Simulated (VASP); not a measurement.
# Mg2Si in VASP: a series of runs

Runs on Mg2Si. Level: PBE. Tasks: relaxation of the atoms.

Program: VASP 6.6.1. These are calculated values, not measurements. Logs are shortened: lines on timing, memory, paths and dates and some standing lists are left out, and cuts for length are marked.

## 1. Starting point

The cell holds a slab with vacuum, 21 atoms: a = 4.497 Å, b = 4.497 Å, c = 37.865 Å, α = 90.00°, β = 90.00°, γ = 120.00°.

The cell was built by a generator and needn't be a form met in nature.

## 2. Relaxation of the atoms, PBE

File INCAR:

```
SYSTEM = Mg2Si
PREC     = Accurate       ! precision mode
ENCUT    = 520            ! plane-wave cutoff, eV
EDIFF    = 1E-6           ! SCF threshold, eV
ISMEAR   = 0              ! smearing method
SIGMA    = 0.03           ! smearing width, eV
LREAL    = .FALSE.        ! projectors in reciprocal space
LASPH    = .TRUE.         ! aspherical terms in the spheres
NELM     = 120            ! most SCF steps
ALGO     = Fast           ! electronic algorithm
ISIF     = 2              ! what is computed and relaxed
LWAVE    = .FALSE.        ! write WAVECAR
LCHARG   = .FALSE.        ! write CHGCAR
LDIPOL   = .TRUE.       
IDIPOL   = 3            
DIPOL    = 0.5 0.5 0.500
GGA      = PE             ! functional
IBRION   = 2              ! ionic algorithm
NSW      = 90             ! ionic steps
EDIFFG   = -0.01          ! ionic threshold
KPAR     = 8
```

File KPOINTS:

```
Automatic mesh
0
G
  7 7 1
  0 0 0
```

File POSCAR:

```
Mg2Si
1.0
    4.4967607000      0.0000000000      0.0000000000
   -2.2483804000      3.8943090000      0.0000000000
    0.0000000000      0.0000000000     37.8652562200
Mg Si
14 7
Direct
    0.0000000000      0.0000000000      0.1848660400
    0.3333330000      0.6666670000      0.2333479800
    0.6666670000      0.3333330000      0.2818299300
    0.0000000000      0.0000000000      0.3303118700
    0.3333330000      0.6666670000      0.3787938100
    0.6666670000      0.3333330000      0.4272757600
    0.0000000000      0.0000000000      0.4757603500
    0.3333330000      0.6666670000      0.5242423000
    0.6666670000      0.3333330000      0.5727242400
    1.0000000000      1.0000000000      0.6212061900
    0.3333330000      0.6666670000      0.6696881300
    0.6666670000      0.3333330000      0.7181700700
    0.0000000000      0.0000000000      0.7666520200
    0.3333330000      0.6666670000      0.8151339600
    0.6666670000      0.3333330000      0.2091056900
    0.3333330000      0.6666670000      0.3060722300
    0.0000000000      0.0000000000      0.4030361100
    0.6666670000      0.3333330000      0.5000000000
    0.3333330000      0.6666670000      0.5969638900
    0.0000000000      0.0000000000      0.6939304300
    0.6666670000      0.3333330000      0.7908943100
```

Potentials or basis: VASP PAW PBE potentials, release 64 (Mg, Si).

Run with:

```bash
$ cat potpaw_PBE.64/Mg/POTCAR potpaw_PBE.64/Si/POTCAR > POTCAR
$ mpirun -np 8 vasp_std > vasp.out
```

OUTCAR:

```text
SYSTEM = Mg2Si
   PREC = Accurate
   ENCUT = 520
   EDIFF = 1E-6
   ISMEAR = 0
   LREAL = .FALSE.
   LASPH = .TRUE.
   NELM = 120
   ISIF = 2
   GGA = PE
   IBRION = 2
   NSW = 90
   EDIFFG = -0.01

 ion  position               nearest neighbor table
   1  0.000  0.000  0.185-  15 2.75  15 2.75  15 2.75   2 3.18   2 3.18   2 3.18
   2  0.333  0.667  0.233-  15 2.75  15 2.75  15 2.75  16 2.75   1 3.18   3 3.18   3 3.18   1 3.18
                             1 3.18   3 3.18
   3  0.667  0.333  0.282-  16 2.75  16 2.75  16 2.75  15 2.75   4 3.18   2 3.18   2 3.18   4 3.18
                             4 3.18   2 3.18
   4  0.000  0.000  0.330-  16 2.75  16 2.75  16 2.75  17 2.75   5 3.18   3 3.18   5 3.18   3 3.18
                             5 3.18   3 3.18
   5  0.333  0.667  0.379-  16 2.75  17 2.75  17 2.75  17 2.75   4 3.18   6 3.18   6 3.18   4 3.18
                             4 3.18   6 3.18
   6  0.667  0.333  0.427-  17 2.75  17 2.75  17 2.75  18 2.75   5 3.18   5 3.18   5 3.18   7 3.18
                             7 3.18   7 3.18
   7  0.000  0.000  0.476-  18 2.75  18 2.75  18 2.75  17 2.75   8 3.18   8 3.18   8 3.18   6 3.18
                             6 3.18   6 3.18
   8  0.333  0.667  0.524-  19 2.75  18 2.75  18 2.75  18 2.75   9 3.18   9 3.18   7 3.18   7 3.18
                             7 3.18   9 3.18
   9  0.667  0.333  0.573-  19 2.75  19 2.75  19 2.75  18 2.75   8 3.18   8 3.18  10 3.18  10 3.18
                            10 3.18   8 3.18
  10  0.000  0.000  0.621-  19 2.75  19 2.75  19 2.75  20 2.75  11 3.18   9 3.18  11 3.18  11 3.18
                             9 3.18   9 3.18
  11  0.333  0.667  0.670-  20 2.75  20 2.75  20 2.75  19 2.75  12 3.18  12 3.18  10 3.18  10 3.18
                            10 3.18  12 3.18
  12  0.667  0.333  0.718-  20 2.75  20 2.75  20 2.75  21 2.75  11 3.18  11 3.18  13 3.18  13 3.18
                            13 3.18  11 3.18
  13  0.000  0.000  0.767-  20 2.75  21 2.75  21 2.75  21 2.75  14 3.18  12 3.18  14 3.18  14 3.18
                            12 3.18  12 3.18
  14  0.333  0.667  0.815-  21 2.75  21 2.75  21 2.75  13 3.18  13 3.18  13 3.18
  15  0.667  0.333  0.209-   1 2.75   1 2.75   1 2.75   2 2.75   2 2.75   2 2.75   3 2.75
  16  0.333  0.667  0.306-   5 2.75   4 2.75   4 2.75   4 2.75   3 2.75   3 2.75   3 2.75   2 2.75

  17  0.000  0.000  0.403-   6 2.75   6 2.75   6 2.75   5 2.75   5 2.75   5 2.75   4 2.75   7 2.75

  18  0.667  0.333  0.500-   7 2.75   7 2.75   7 2.75   8 2.75   8 2.75   8 2.75   6 2.75   9 2.75

  19  0.333  0.667  0.597-   8 2.75   9 2.75   9 2.75   9 2.75  10 2.75  10 2.75  10 2.75  11 2.75

  20  0.000  0.000  0.694-  13 2.75  12 2.75  12 2.75  12 2.75  11 2.75  11 2.75  11 2.75  10 2.75

  21  0.667  0.333  0.791-  14 2.75  14 2.75  14 2.75  13 2.75  13 2.75  13 2.75  12 2.75

  LATTYP: Found a hexagonal cell.
 ALAT       =     4.4967607000
 C/A-ratio  =     8.4205628776

  Lattice vectors:

 A1 = (   4.4967607000,   0.0000000000,   0.0000000000)
 A2 = (  -2.2483804000,   3.8943090000,   0.0000000000)
 A3 = (   0.0000000000,   0.0000000000,  37.8652562200)

Analysis of symmetry for initial positions (statically):
=====================================================================
 Subroutine PRICEL returns:
 Original cell was already a primitive cell.

 Routine SETGRP: Setting up the symmetry group for a
 hexagonal supercell.

 Subroutine GETGRP returns: Found 12 space group operations
 (whereof  6 operations were pure point group operations)
 out of a pool of 24 trial point group operations.

The static configuration has the point symmetry C_3v.
 The point group associated with its full space group is D_3d.

Analysis of symmetry for dynamics (positions and initial velocities):
=====================================================================
 Subroutine PRICEL returns:
 Original cell was already a primitive cell.

 Routine SETGRP: Setting up the symmetry group for a
 hexagonal supercell.

 Subroutine GETGRP returns: Found 12 space group operations
 (whereof  6 operations were pure point group operations)
 out of a pool of 24 trial point group operations.

The dynamic configuration has the point symmetry C_3v.
 The point group associated with its full space group is D_3d.

 Subroutine INISYM returns: Found 12 space group operations
 (whereof  6 operations are pure point group operations),
 and found     1 'primitive' translations

----------------------------------------------------------------------------------------

                                     Primitive cell

  volume of cell :     663.0879
[... 96 lines left out ...]
   dimension x,y,z NGXF=    72 NGYF=   72 NGZF=  576
   ions per type =              14   7
   NGX,Y,Z   is equivalent  to a cutoff of  13.31, 13.31, 12.64 a.u.
   NGXF,Y,Z  is equivalent  to a cutoff of  26.62, 26.62, 25.29 a.u.
 SYSTEM =  Mg2Si
   PREC   = accura    normal or accurate (medium, high low for compatibility)
   ISTART =      0    job   : 0-new  1-cont  2-samecut
   ICHARG =      2    charge: 1-file 2-atom 10-const
   ISPIN  =      1    spin polarized calculation?
   LNONCOLLINEAR =      F non collinear calculations
   LSORBIT =      F    spin-orbit coupling
   LASPH  =      T    aspherical Exc in radial PAW
   ENCUT  =  520.0 eV  38.22 Ry    6.18 a.u.   8.36  8.36 70.40*2*pi/ulx,y,z
   NELM   =    120;   NELMIN=  2; NELMDL= -5     # of ELM steps
   EDIFF  = 0.1E-05   stopping-criterion for ELM
   LREAL  =      F    real-space projection
   EDIFFG = -.1E-01   stopping-criterion for IOM
   NSW    =     90    number of steps for IOM
   IBRION =      2    ionic relax: 0-MD 1-quasi-New 2-CG
   NFREE  =      1    steps in history (QN), initial steepest desc. (CG)
   ISIF   =      2    stress and relaxation
   ISYM   =      2    0-nonsym 1-usesym 2-fastsym
   POTIM  = 0.5000    time-step for ionic-motion
   TEBEG  =    0.0;   TEEND  =   0.0 temperature during run
   PSTRESS=    0.0 pullay stress
   NELECT =      56.0000    total number of electrons
   NUPDOWN=      -1.0000    fix difference up-down
   EMIN   =  10.00;   EMAX   =-10.00  energy-range for DOS
   EFERMI =   0.00;   METHOD = LEGACY
   ISMEAR =     0;   SIGMA  =   0.03  broadening in eV -4-tet -1-fermi 0-gaus
   EFERMI_NEDOS =   21; number of points for ismear=-14 and -15
   IALGO  =     68    algorithm
   IMIX   =      4    mixing-type and parameters
     AMIX     =   0.40;   BMIX     =  1.00
     AMIX_MAG =   1.60;   BMIX_MAG =  1.00
  volume/ion in A,a.u.               =      31.58       213.08
  Fermi-wavevector in a.u.,A,eV,Ry     =   0.718258  1.357311  7.019172  0.515895
  Thomas-Fermi vector in A             =   1.807150
   LORBIT       =      0    0 simple, 1 ext, 2 COOP (PROOUT), +10 PAW based schemes
   GGA     = PE    functional components
   LHFCALC =     F    Hartree Fock is set to
   AEXX    =    0.0000 exact exchange contribution
   IVDW    =     0    specifies the selected vdW correction
   LEPSILON=     F    determine dielectric tensor
   LRPA    =     F    only Hartree local field effects (RPA)
 conjugate gradient relaxation of ions
 non-spin polarized calculation
 RMM-DIIS sequential band-by-band and
 Gauss-broadening in eV      SIGMA  =   0.03
  energy-cutoff  :      520.00
  volume of cell :      663.09
 maximum number of plane-waves:     18015
 NGX is ok and might be reduce to    36
   NGX = 17   NGY = 17   NGZ =141

 dipolmoment           0.000000      0.000000     -0.000000 electrons x Angstroem

--------------------------------------- Ionic step        1  -------------------------------------------

 number of electron      55.9999998 magnetization

 Free energy of the ion-electron system (eV)
  ---------------------------------------------------
  ext. energy  EPLUGINS =         0.00000000
  ---------------------------------------------------
  free energy    TOTEN  =       -60.95754967 eV

  energy without entropy =      -60.95754967  energy(sigma->0) =      -60.95754967

------------------------ aborting loop because EDIFF is reached ----------------------------------------

  FORCE on cell =-STRESS in cart. coord.  units (eV):
  Direction    XX          YY          ZZ          XY          YZ          ZX
  --------------------------------------------------------------------------------------
  -------------------------------------------------------------------------------------
  Total       -2.0746414     -2.0746414     -1.0260071      0.0000000     -0.0000000     -0.0000000
  in kB       -5.0128249     -5.0128249     -2.4790761      0.0000001     -0.0000000     -0.0000000
  external PRESSURE =      -4.1682419 kB  Pullay stress =       0.0000000 kB
[... 146 lines left out ...]
  FREE ENERGIE OF THE ION-ELECTRON SYSTEM (eV)
  ---------------------------------------------------
  free  energy   TOTEN  =       -61.0731404494 eV

  energy  without entropy=      -61.0731404494  energy(sigma->0) =      -61.07314045

 vacuum level on the upper side and lower side of the slab       (xc-potential included)        -0.001        -0.024

[... ionic steps 4 to 10 ...]

--------------------------------------- Ionic step       11  -------------------------------------------

 number of electron      55.9999999 magnetization

------------------------ aborting loop because EDIFF is reached ----------------------------------------
[... 105 lines left out ...]
--------------------------------------- Ionic step       13  -------------------------------------------

 number of electron      55.9999998 magnetization

 dipolmoment           0.000000      0.000000      0.002271 electrons x Angstroem

 Free energy of the ion-electron system (eV)
  ---------------------------------------------------
  ext. energy  EPLUGINS =         0.00000000
  ---------------------------------------------------
  free energy    TOTEN  =       -61.08949975 eV

  energy without entropy =      -61.08949975  energy(sigma->0) =      -61.08949975

 E-fermi :   1.5311     XC(G=0):  -6.3513

 val. band max:        1.3885809085   @ k =   0.0000   0.0000   0.0000
 cond. band min:       1.8059507284   @ k =   0.4286   0.0000   0.0000
 fundamental gap:      0.4173698198
 Fermi energy:         1.5311120069

 k-point     1 :       0.0000    0.0000    0.0000
  band No.  band energies     occupation
      1      -7.6204      2.00000
      2      -7.5111      2.00000
      3      -7.3276      2.00000
      4      -7.0851      2.00000
      5      -6.8037      2.00000
      6      -6.5307      2.00000
[... 325 lines left out ...]
     38       4.5428      0.00000
     39       4.8324      0.00000

------------------------ aborting loop because EDIFF is reached ----------------------------------------

 vacuum level on the upper side and lower side of the slab       (xc-potential included)         0.003        -0.020

  FORCE on cell =-STRESS in cart. coord.  units (eV):
  Direction    XX          YY          ZZ          XY          YZ          ZX
  --------------------------------------------------------------------------------------
  -------------------------------------------------------------------------------------
  Total       -1.1330494     -1.1330494     -0.5108167      0.0000000      0.0000000     -0.0000000
  in kB       -2.7377156     -2.7377156     -1.2342542      0.0000000      0.0000000     -0.0000000
  external PRESSURE =      -2.2365618 kB  Pullay stress =       0.0000000 kB
[... 36 lines left out ...]
  FREE ENERGIE OF THE ION-ELECTRON SYSTEM (eV)
  ---------------------------------------------------
  free  energy   TOTEN  =       -61.0894997487 eV

  energy  without entropy=      -61.0894997487  energy(sigma->0) =      -61.08949975

 reached required accuracy - stopping structural energy minimisation

 vacuum level on the upper side and lower side of the slab         4.631         4.608
```

Wall time 12 min (8 MPI ranks of Intel Xeon Platinum 8488C (Sapphire Rapids), shared host); peak memory 0.91 GiB.

Results:

| Quantity | Value |
| --- | --- |
| Free energy | -61.0895 eV |
| Energy gained by relaxing | 6.3 meV/atom |
| Ionic steps | 13 |
| Largest force after relaxing | 0.005 eV/Å |
| Band gap on the k mesh | 0.42 eV, indirect (least direct gap 1.12 eV) |

Forces on the atoms (eV/Å):
```
Mg   0.000  0.000  0.004
Mg   0.000  0.000  0.004
Mg   0.000  0.000  0.003
Mg   0.000  0.000  0.004
Mg   0.000  0.000  0.001
Mg   0.000  0.000  0.004
Mg   0.000  0.000  0.004
Mg   0.000  0.000 -0.004
Mg   0.000  0.000 -0.004
Mg   0.000  0.000 -0.001
Mg   0.000  0.000 -0.004
Mg   0.000  0.000 -0.003
Mg   0.000  0.000 -0.004
Mg   0.000  0.000 -0.004
Si   0.000  0.000  0.002
Si   0.000  0.000  0.004
Si   0.000  0.000  0.005
Si   0.000  0.000  0.000
Si   0.000  0.000 -0.005
Si   0.000  0.000 -0.004
Si   0.000  0.000 -0.002
```

Step by step:
```tsv
step	energy change (eV)	largest force (eV/Å)	pressure (GPa)
1	0.0000	0.5598	-0.42
2	-0.0482	0.4482	-0.40
3	-0.1156	0.1575	-0.34
4	-0.1163	0.1686	-0.34
5	-0.1232	0.1088	-0.32
6	-0.1286	0.0813	-0.28
7	-0.1304	0.0321	-0.26
8	-0.1307	0.0465	-0.25
9	-0.1314	0.0158	-0.25
10	-0.1316	0.0195	-0.24
11	-0.1318	0.0101	-0.23
12	-0.1319	0.0101	-0.23
13	-0.1320	0.0050	-0.22
```

Final structure:
```
CELL_PARAMETERS angstrom
4.49676 0.00000 0.00000
-2.24838 3.89431 0.00000
0.00000 0.00000 37.86526
ATOMIC_POSITIONS crystal
Mg 0.00000 0.00000 0.18942
Mg 0.33333 0.66667 0.23347
Mg 0.66667 0.33333 0.28095
Mg 0.00000 0.00000 0.32993
Mg 0.33333 0.66667 0.37853
Mg 0.66667 0.33333 0.42710
Mg 0.00000 0.00000 0.47566
Mg 0.33333 0.66667 0.52434
Mg 0.66667 0.33333 0.57290
Mg 0.00000 0.00000 0.62147
Mg 0.33333 0.66667 0.67007
Mg 0.66667 0.33333 0.71905
Mg 0.00000 0.00000 0.76653
Mg 0.33333 0.66667 0.81058
Si 0.66667 0.33333 0.20702
Si 0.33333 0.66667 0.30577
Si 0.00000 0.00000 0.40280
Si 0.66667 0.33333 0.50000
Si 0.33333 0.66667 0.59720
Si 0.00000 0.00000 0.69423
Si 0.66667 0.33333 0.79298
```

[end of part 1 of 2]
